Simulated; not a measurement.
What strain does to BaBr₂ (3R-MoS2 type)

BaBr₂ built on the 3R-MoS2 prototype, relaxed with r2SCAN+rVV10 in a plane-wave code. The symmetry is R3m (No. 160, trigonal); a = 4.633 Å, c = 19.542 Å in the conventional setting, 40.36 Å³ an atom. Ba has 6 Br at 3.23–3.24 Å; Br has 3 Ba at 3.23 Å; Br has 3 Ba at 3.24 Å.

The axes x, y and z are those of this cell:
```yaml
crystal:
  lattice:
    - [2.31648, 1.33742, 6.51410]
    - [-2.31648, 1.33742, 6.51410]
    - [0.00000, -2.67484, 6.51410]
  atoms:
    - { symbol: Ba, position: [0.00039, 0.00039, 0.00039] }
    - { symbol: Br, position: [0.42645, 0.42645, 0.42645] }
    - { symbol: Br, position: [0.23982, 0.23982, 0.23982] }
```

Unstrained: The PBE gap is direct at Γ: 3.611 eV. The r2SCAN gap is indirect, 4.053 eV (Γ to F), below the direct gap of 4.078 eV at Γ. A second conduction valley, at Γ, lies only 25 meV higher, so their order isn't settled. HSE06 gives a direct gap of 4.663 eV at Γ. Meshes: PBE 6×6×6, r2SCAN 6×6×6, HSE06 4×4×4. Strains are changes of length per length, and xy shears are angles. After each strain the atoms were relaxed again with r2SCAN+rVV10 within the symmetry that the strain leaves, so tilts or polar shifts that break it weren't tested; points keep the names that they have in the unstrained zone. These are computed values for a spin-unpolarised cell that may be hypothetical; none is a measurement.

Changes of the least gap in eV (an overlap counts as a negative gap):

| strain | volume change (%) | space group | PBE | r2SCAN | HSE06 |
| --- | --- | --- | --- | --- | --- |
| epitaxial +0.88 % in the xy plane, free normal strain -1.12 % | +0.6 | R3m | -0.062 | -0.039 | -0.067 |
| xy shear, engineering strain (angle) -5.62 % | -0.1 | P1 | -0.022 | – | – |

Epitaxial +0.88 % in the xy plane, free normal strain -1.12 %. r2SCAN: the gap goes from 4.053 to 4.014 eV (-0.039 eV); the edges move from Γ → F to Γ; least and direct gap lie within 0.04 eV, so its kind isn't settled. HSE06: the gap goes from 4.663 to 4.596 eV (-0.067 eV). Stress change with PBE, compression positive: xx -0.31, yy -0.31, zz +0.02 GPa.

Xy shear, engineering strain (angle) -5.62 %. PBE: the gap goes from 3.611 to 3.589 eV (-0.022 eV); it turns from direct (Γ) to indirect (Γ → F [(-1/2, 0, -1/2)]); least and direct gap lie within 0.04 eV, so its kind isn't settled. Stress change with PBE, compression positive: xx -0.05, yy +0.04, zz 0.00, xy +0.31, xz +0.10 GPa.

Spin-orbit coupling is left out.

Wall time of the runs with 3 atoms in the input: PBE single point (3 runs), 3.1 to 8.4 s each; r2SCAN single point (2 runs), 5.5 to 6.9 s each; HSE06 single point (2 runs), 73 s to 1.8 min each. They ran on 4 threads of Arm Neoverse V1 or Intel Xeon at 2.7 GHz. Launch command of the longest: `dft run input.yaml --threads 4 --pin off --max-ram 4608MiB --backend cpu --events-out ev --progress --plain --runs-dir out`. This isn't a like-for-like benchmark. The hosts were shared, and the program was a development build.
